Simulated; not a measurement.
Computed with an electronic-structure code, DFT PBE, scalar-relativistic, plane waves, PAW. All cells share a 420 eV cutoff and Γ-centred k meshes spaced at most about 0.3 Å⁻¹ (about 0.25 or finer for metals, 2π included). No spin polarisation.

These are static total energies at zero pressure.

Question: Which of these relaxed structures of CdIn₂O₂ is the lowest in energy?
A.

```xyz
5
Lattice="3.2127 0.0000 0.0000 0.0000 3.2127 0.0000 0.0000 0.0000 10.4923" Properties=species:S:1:pos:R:3 pbc="T T T"
Cd    0.0000    0.0000    0.0000
In    1.6063    1.6063    7.2411
In    1.6063    1.6063    3.2512
O     1.6063    1.6063    5.2461
O     1.6063    1.6063    0.0000
```

B.

```xyz
5
Lattice="-2.3346 2.3346 4.4482 2.3346 -2.3346 4.4482 2.3346 2.3346 -4.4482" Properties=species:S:1:pos:R:3 pbc="T T T"
Cd    0.0000    0.0000    0.0000
In    0.0000    2.3346    2.2241
In    2.3346    0.0000    2.2241
O     0.0000    2.3346    0.0000
O     2.3346    0.0000    0.0000
```

C.

```xyz
5
Lattice="3.6423 0.0000 0.0000 -1.8211 3.1543 0.0000 0.0000 0.0000 7.8413" Properties=species:S:1:pos:R:3 pbc="T T T"
Cd    0.0000    0.0000    0.0000
In    1.8211    1.0514    5.4028
In    0.0000    2.1029    2.4385
O     1.8211    1.0514    3.0464
O     0.0000    2.1029    4.7949
```

D.

```xyz
5
Lattice="5.9743 0.0000 0.0000 -2.9872 5.1739 0.0000 0.0000 0.0000 4.0266" Properties=species:S:1:pos:R:3 pbc="T T T"
Cd    0.0000    0.0000    2.0133
In    0.0000    3.4493    2.0133
In    2.9872    1.7246    2.0133
O     0.0000    3.4493    0.0000
O     2.9872    1.7246    0.0000
```

Answer: C. The next of these, B, lies 0.39 eV/atom higher. Forms: C P-3m1; B I4/mmm; A P4/mmm; D P6/mmm. Counting O atoms around Cd and In (those within 1.25 times the shortest such distance or 1.15 times the sum of covalent radii; the shortest distance is added where it is long for a bond): C has Cd 6 from 3.7 Å, In 4; B has Cd 4, In 2; A has Cd 4, In 1; D has Cd 12 from 4.0 Å, In 2. All come from invented guesses.

For metals, differences of a few meV/atom aren't resolved. No dispersion correction is applied, so the spacing and binding between layers, chains or molecules are poorly described (P4/mmm), and this can change margins and order among such cells. Cells relaxed within their symmetry can be saddle points. Some candidate types were left out of the draw beforehand, so a known form may be missing.
